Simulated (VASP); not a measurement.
Runs of VASP 6.6.1 on SnTeS. The cell holds a slab with vacuum, 3 atoms: a = 3.591 Å, b = 3.591 Å, c = 32.000 Å, α = 90.00°, β = 90.00°, γ = 120.00°. The cell was built by a generator and needn't be a form met in nature.

```tsv
cell	k mesh	gap on the mesh (eV)	largest force (eV/Å)	work function (eV)
P3m1, 119.12 Å³/atom	6 × 6 × 1	none	0.01	(b)
P3m1, 119.12 Å³/atom	15 × 15 × 1	none	0.03	-
P3m1, 119.05 Å³/atom	15 × 15 × 1	none	-	-
P3m1, 105.17 Å³/atom	6 × 6 × 1	none	9.04	(a)
```

Alike in all rows: task single point; level PBE+D3(BJ); potentials or basis VASP PAW PBE potentials, release 64 (Sn_d, S, Te); no spin polarisation; cutoff (eV) 520; smearing gaussian 0.1 eV.

Task: Estimate the missing entries.

Result: (a) 5.59; (b) 5.60.

A k mesh can miss the band edges, and the runs leave out spin-orbit coupling on Sn, Te.

A gap of «none» marks a metal or a gap under the smearing width.

Timing: 4 timed runs behind this (PBE+D3(BJ) single point; inputs of 3 atoms) needed 2.6 to 8.7 min of wall time each, on one MPI rank of Intel Xeon Platinum 8375C (Ice Lake). Launch command: `mpirun -np 1 vasp_std > vasp.out`. The hosts were shared with other jobs, which can slow a run.
